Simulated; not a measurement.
**CsCl: settings compared**

input.yaml:

```yaml
crystal:
  lattice:
    - [0.0, 3.247991, 3.247991]
    - [3.247991, 0.0, 3.247991]
    - [3.247991, 3.247991, 0.0]
  atoms:
    - { symbol: Cs, position: [0.0, 0.0, 0.0] }
    - { symbol: Cl, position: [0.5, 0.5, 0.5] }
  symmetry: { tolerance: 0.0003 }
kpoints:
  mp_grid: { grid: [5, 5, 5], shift: [0, 0, 0] }
magnetization:
  spin_polarized: false
scf:
  occupations: { method: fermi_dirac }
hamiltonian:
  pseudopotentials: { kind: paw }
  xc: pbe
basis:
  ecutwfc: 420
output:
  forces: true
  stress: true
  eigenvalues: true
  write_density: true
  write_potential: true
  elf: true
  volumetric_format: npy
relax:
  max_steps: 40
  cell: {}
```

Run with:

```bash
dft run input.yaml --threads 1 --pin off --max-ram 2560MiB --backend cpu --events-out ev --progress --plain --runs-dir out
```

Origin of the cell: a known structure type with other elements, at an estimated volume, so it need not be a known compound.

The smearing width isn't typed, so it takes its default of 0.1 eV.

Output of this run (shortened):

```
Pseudopotentials: kind: paw
Pseudopotential: Cs, paw, valence charge 9, recommended cutoff 420 eV (normal), Cs.paw
Pseudopotential: Cl, paw, valence charge 7, recommended cutoff 420 eV (normal), Cl.paw
Functional definition: PBE
  exchange = pbe_x(kappa = kappa, mu = beta*pi^2/3)
  correlation = pbe_c(beta = beta)
Crystal: 2 atoms, lattice volume = 68.529 Å³
Basis set: ecut = 420 eV, 1363 PW (Γ), exchange–correlation on 64×64×64 points (8 copies of the dense FFT grid, shifted against one another)
Bands: 12, of which v1, the nominal top of the filled ones, is band 8 counted from 1 (7 counted from 0)
Symmetry: 48 space group operations
Space group: Fm-3m (ITA 225), of the structure as read, at distance tolerance 1.2e-3 Å
k-points: 10 of 125
[… 4 lines left out …]
Initial density: superposition of atomic densities (neutral atoms: chi_scale 0, normalization atom), corrected by the library's trained network
Functional: x = pbe(κ = 0.804, μ = 0.219515), c = pbe(β = 0.066725)
SCF iter   1: F=—  HF=-6753.935749 eV  Δρ=4.12e-4  dr2=8.13e-5
SCF iter   2: F=—  HF=-6753.935820 eV  Δρ=4.10e-4  dr2=1.96e-4
SCF iter   3: F=—  HF=-6753.935784 eV  Δρ=2.26e-4  dr2=5.81e-5
SCF iter   4: F=—  HF=-6753.935773 eV  Δρ=9.72e-5  dr2=5.38e-6
SCF iter   5: F=—  HF=-6753.935796 eV  Δρ=1.81e-4  dr2=3.39e-5
SCF iter   6: F=—  HF=-6753.935786 eV  Δρ=5.90e-5  dr2=3.55e-6
SCF iter   7: F=—  HF=-6753.935785 eV  Δρ=1.06e-5  dr2=1.10e-7
SCF iter   8: F=-6753.935784 eV  HF=-6753.935784 eV  Δρ=3.79e-6  dr2=1.44e-8
relax step   1: F+E_penalty+E_count = -6753.935784 eV  Δ(F+E_penalty+E_count) = +0.000e0 eV  max|allowed force component| = 0.0 eV/Å  Δτ_max = 0.0000 Å  P = +6.085 GPa  Ω = 68.529 Å³  (8 SCF […]
relax step   2: F+E_penalty+E_count = -6754.179380 eV  Δ(F+E_penalty+E_count) = -2.436e-1 eV  max|allowed force component| = 0.0 eV/Å  Δτ_max = 0.0000 Å  P = +1.864 GPa  Ω = 79.048 Å³  energy […]
relax step   3: F+E_penalty+E_count = -6754.221726 eV  Δ(F+E_penalty+E_count) = -4.235e-2 eV  max|allowed force component| = 0.0 eV/Å  Δτ_max = 0.0000 Å  P = +0.586 GPa  Ω = 84.784 Å³  energy […]
relax step   4: F+E_penalty+E_count = -6754.227837 eV  Δ(F+E_penalty+E_count) = -6.112e-3 eV  max|allowed force component| = 0.0 eV/Å  Δτ_max = 0.0000 Å  P = +0.103 GPa  Ω = 87.697 Å³  energy […]
relax step   5: F+E_penalty+E_count = -6754.228059 eV  Δ(F+E_penalty+E_count) = -2.213e-4 eV  max|allowed force component| = 0.0 eV/Å  Δτ_max = 0.0000 Å  P = +0.008 GPa  Ω = 88.346 Å³  energy […]
relax step   6: F+E_penalty+E_count = -6754.229218 eV  Δ(F+E_penalty+E_count) = -1.159e-3 eV  max|allowed force component| = 0.0 eV/Å  Δτ_max = 0.0000 Å  P = +0.037 GPa  Ω = 88.346 Å³  stress off target by 3.67e-2 GPa […]
SCF 6 converged in 5 iterations: F = -6754.229218 eV  dr2 = 1.54e-11
basis re-selected at this cell: Δ(F+E_penalty+E_count) = -1.159e-3 eV, ΔP = +0.029 GPa vs the last step (what re-selecting the basis moved, of the pressure what is left beyond the Pulay corre […]
SCF converged after 5 iterations
Free energy (F): -6754.229218 eV
Harris-Foulkes:  -6754.229218 eV  (|F-HF|=1.10e-10)
Internal energy: -6754.229218 eV  (E = F + TS)
E sigma→0 (E₀):  -6754.229218 eV
Fermi energy:    3.619870 eV
--- Per-component energies (eV) ---
  E_band       = -82.417849
  E_kinetic    = 304.025260
  E_local      = -545.426717  (includes V_loc(G=0)·N_el)
  E_nonlocal   = 58.514897
  E_hartree    = 183.847692
  E_xc         = -282.381067
  E_vxc        = -249.638376  (∫ρ·V_xc dr)
  E_paw        = -5725.998119  (= ΣΔE_a)
  E_vpaw       = -17.588417  (= ΣTr[D̂ρ^β])
  E_aug_tail   = 0.000089  (compensation charges beyond the density's cutoff)
  E_ewald      = -746.811252
  E_smearing   = -0.000000  (= −TS)
  Σ components = -6754.229218   (vs F -6754.229218, Δ=0.00e0)
--- Forces (eV/Å), atoms counted from 1 ---
  atom   1  Cs    -0.000000     0.000000     0.000000
  atom   2  Cl     0.000000     0.000000     0.000000
  max |Σ_I F_I| component: 0.0 eV/Å
--- Stress (GPa, compression-positive) ---
        0.036674      -0.000000      -0.000000
       -0.000000       0.036674      -0.000000
       -0.000000      -0.000000       0.036674
  P = ⅓ Tr σ = 0.0367 GPa (0.367 kbar)
--- Relaxed structure (5 steps of the walk, 5 accepted, 1 SCFs on fresh bases) ---
  F+E_penalty+E_count = -6754.229218 eV   max|allowed force component| = 0.0 eV/Å   (the final SCF, on the basis selected at the relaxed cell)
  cell:  # Å, volume = 88.3459 Å³
    - [0.0, 3.534967, 3.534967]
    - [3.534967, 0.0, 3.534967]
    - [3.534967, 3.534967, 0.0]
  atoms:
    - { symbol: Cs, position: [0.0, 0.0, 0.0] }
    - { symbol: Cl, position: [0.5, 0.5, 0.5] }
```

The same input was run again with these changes:

1. `scf.mixing.preconditioner` default → local_kerker
2. `scf.n_extra_bands` default → 2
3. `scf.eigensolver.kind` default → davidson; `basis.precision` default → f64; `basis.ecutwfc` 420 → "33.1 Ry"; `magnetization` { spin_polarized: false } → { spin_polarized: true } (starts: random); typed moments: Cs1 4, Cl2 -4
4. `kpoints.mp_grid.kspacing` default → 0.3; `scf.max_iter` default → 100

```json
{"run": "base", "end": "converged", "SCF iterations": "34", "volume (Å³/atom)": "44.17", "max force component (eV/Å)": "0.000", "moment (μB)": "–", "ΔE(σ→0) (meV/atom)": "0"}
{"run": "1", "end": "converged", "SCF iterations": "32", "volume (Å³/atom)": "44.17", "max force component (eV/Å)": "0.000", "moment (μB)": "–", "ΔE(σ→0) (meV/atom)": "0.00"}
{"run": "2", "end": "converged", "SCF iterations": "33", "volume (Å³/atom)": "44.17", "max force component (eV/Å)": "0.000", "moment (μB)": "–", "ΔE(σ→0) (meV/atom)": "0.00"}
{"run": "3", "end": "converged", "SCF iterations": "49", "volume (Å³/atom)": "44.26", "max force component (eV/Å)": "0.000", "moment (μB)": "0.00", "ΔE(σ→0) (meV/atom)": "-0.03"}
{"run": "4", "end": "input refused", "SCF iterations": "0", "volume (Å³/atom)": "–", "max force component (eV/Å)": "–", "moment (μB)": "–", "ΔE(σ→0) (meV/atom)": "–"}
```

Energies are compared only where functional, datasets, charge and starting cell are the same.

Caveats of the base run: the relaxation held the start's symmetry, so the end may be a saddle point.

Run 3: a starting moment was lost.

Time of the base run: 7.5 s on 1 thread of Intel(R) Xeon(R) Platinum 8259CL CPU @ 2.50GHz (Skylake/Cascade Lake), with other jobs on the host, peak memory 0.46 GiB, from the program's own first density.
